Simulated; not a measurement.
MgBr2 in the 3R-MoS2-type structure, relaxed with r2SCAN+rVV10, was run under altered settings. All numbers are computed, without spin polarisation but where a row says otherwise.

```
Mg Br
1.0
     1.86147    1.07472    6.63310
    -1.86147    1.07472    6.63310
     0.00000   -2.14944    6.63310
Mg Br
1 2
Direct
  0.00000 0.00000 0.00000
  0.41688 0.41688 0.41688
  0.24979 0.24979 0.24979
```

The base run's other keys:
```yaml
kpoints:
  mp_grid: { grid: [6, 6, 6] }
hamiltonian:
  xc: pbe
scf:
  occupations: { method: fixed }
  n_extra_bands: 4
```

It takes 6 iterations with 1541 plane waves at 420 eV and 32 k points, and leaves a mean stress of +1.67 GPa. The gap over this mesh is 3.501 eV. It ran on 4 threads of Arm Neoverse N1, with other jobs on the host.

Outcomes, with energy and stress as changes against the base:
```tsv
setting	outcome	ΔF (meV/atom)	Δ mean stress (GPa)	gap on the mesh (eV)	iterations	wall time
scf.occupations: cold 0.5	converged	0.0	0.00	3.501	7	1.9 s
basis.ecutrho_ratio: 12	converged	0.0	0.00	3.501	6	2.2 s
basis.ecutwfc: 750	converged	-0.6	0.00	3.501	6	3 s
scf.occupations: cold 0.05	converged	0.0	0.00	3.501	7	1.9 s
kpoints.mp_grid.shift: [0.5, 0.5, 0.5]	converged	0.0	0.00	3.574	6	1.7 s
basis.xc_grid: 3	converged	0.0	0.00	3.501	6	1.9 s
scf.convergence.dr2_threshold: 0.0001	converged, warned	0.0	0.0	3.501	6	1.9 s
kpoints.mp_grid.grid: [4, 4, 4]	converged	+7.4	+0.15	3.497	6	1 s
scf.n_extra_bands: 1	converged	0.0	0.00	3.501	6	1.6 s
scf.mixing.ndim: 1	converged	0.0	0.00	3.501	14	2.6 s
hamiltonian.dispersion: d3bj	converged	-260	-1.63	3.501	6	1.8 s
scf.occupations: gaussian 0.5	converged	0.0	0.00	3.501	7	1.9 s
kpoints.mp_grid.grid: [5, 5, 5]	converged	+1.2	+0.03	3.508	6	1.3 s
scf.n_bands: 12	refused	–	–	–	–	0.03 s
hamiltonian.xc: scan	refused	–	–	–	–	0.03 s
```
A dash marks a value that wasn't obtained or can't be compared. Stress is positive in compression. The base took 2.8 s.

- kpoints.mp_grid.shift: [0.5, 0.5, 0.5]. The free energy moves by 0.0 meV an atom, the mean stress by 0.00 GPa and the gap on the mesh by +0.073 eV (to 3.574). The gap changes mostly because other points are sampled; a mesh that misses a band edge overestimates it.
- scf.convergence.dr2_threshold: 0.0001. It converges in 6 iterations, as the base does. Even so loose a threshold leaves the results unchanged here, which can't be counted on. Warned: force scf threshold loose, stress scf threshold loose.
- kpoints.mp_grid.grid: [4, 4, 4]. The free energy moves by +7.4 meV an atom, the mean stress by +0.15 GPa and the gap on the mesh by -0.005 eV (to 3.497). The mesh is too coarse.
- hamiltonian.dispersion: d3bj. The free energy moves by -260 meV an atom, the mean stress by -1.63 GPa and the gap on the mesh by 0.000 eV (to 3.501). A pairwise correction adds to energy, forces and stress and leaves the bands alone.
- kpoints.mp_grid.grid: [5, 5, 5]. The free energy moves by +1.2 meV an atom, the mean stress by +0.03 GPa and the gap on the mesh by +0.006 eV (to 3.508). The mesh is too coarse.
- scf.n_bands: 12. The input is refused before any iteration. Error: YAML parse error: line 17 column 3: unknown field `n_bands`, expected one of max_iter, algorithm, n_extra_bands, self_checks, convergence, lower_state_search, omitted_lower_state_checks, lower_solution_reach, mixing, occupations, eigensolver, initial_density, exx
- hamiltonian.xc: scan. It is rejected at once. Error: YAML parse error: line 13 column 7: hamiltonian.xc: unknown variant `scan`, expected one of […]

Within 1 meV an atom, 0.1 GPa and 0.005 eV of the base stay: scf.occupations: cold 0.5; basis.ecutrho_ratio: 12; basis.ecutwfc: 750; scf.occupations: cold 0.05; basis.xc_grid: 3; scf.convergence.dr2_threshold: 0.0001; scf.n_extra_bands: 1; scf.mixing.ndim: 1; scf.occupations: gaussian 0.5.

The runs are scalar-relativistic, without spin-orbit coupling.
